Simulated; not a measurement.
**MgHOF — ²⁵Mg NMR of the central transition**

Cell: a structure deposited in the COD, ions relaxed with PBE at fixed cell.

Space group Pnma (No. 62); a = 10.1299, b = 3.0723, c = 4.6760 Å.

```
site  Wyckoff  site symmetry       x       y       z
  Mg       4c            .m.  0.1321  0.7500  0.5120
   H       4c            .m.  0.9320  0.7500  0.9183
   O       4c            .m.  0.4513  0.7500  0.7848
   F       4c            .m.  0.2053  0.2500  0.7575
```

One atom of each set is listed.

Computed with an electronic-structure code: DFT, r2SCAN, plane waves and PAW, scalar-relativistic, 500 eV cutoff, Γ-centred 3×7×5 k-points, Fermi–Dirac smearing 0.02 eV.

²⁵Mg has I = 5/2 and Q = 199.4 mb (Pyykkö 2018); at 35.2 T its Larmor frequency is ν₀ = 91.8 MHz. Only the quadrupole interaction is simulated: positions count from each site's isotropic chemical shift, and J coupling is left out, as are shift anisotropy and dipolar coupling, which fast spinning averages.

Simulated pattern of one Mg site (fast magic-angle spinning, Gaussian broadening 0.02 kHz):

```
offset (kHz)  height
     -0.9276       0
     -0.9026       0
     -0.8776       4
     -0.8527       8
     -0.8277       8
     -0.8027       8
     -0.7778      10
     -0.7528      19
     -0.7278      21
     -0.7028      22
     -0.6779      23
     -0.6529      24
     -0.6279      25
     -0.6030      27
     -0.5780      29
     -0.5530      31
     -0.5280      34
     -0.5031      39
     -0.4781      81
     -0.4531     100
     -0.4282      77
     -0.4032      71
     -0.3782      72
     -0.3532      82
     -0.3283      86
     -0.3033      66
     -0.2783      57
     -0.2534      51
     -0.2284      47
     -0.2034      43
     -0.1784      41
     -0.1535      38
     -0.1285      36
     -0.1035      35
     -0.0786      33
     -0.0536      32
     -0.0286      29
     -0.0036       9
      0.0213       0
      0.0463       0
```

Task: Which |C_Q| and η does the pattern imply?

Result: The pattern spans 0.868 kHz before broadening and its centre of gravity is at -0.378 kHz, which fixes P_Q; the places of the horns and steps fix η. That gives P_Q = 2.41 MHz, |C_Q| = 2.23 MHz and η = 0.70. The sign of C_Q can't be read from the pattern.

The largest force is 0.4 eV/Å, so the atoms aren't at the calculated equilibrium and relaxing them would move these values.

The run took 36 s of wall time (36 s of CPU time) and 0.75 GiB at its peak, on 1 thread of Arm Neoverse V2 (aarch64; 8 cores open to the job, memory cap 2.5 GiB, no GPU), a shared host with a load of 0.8 a core.
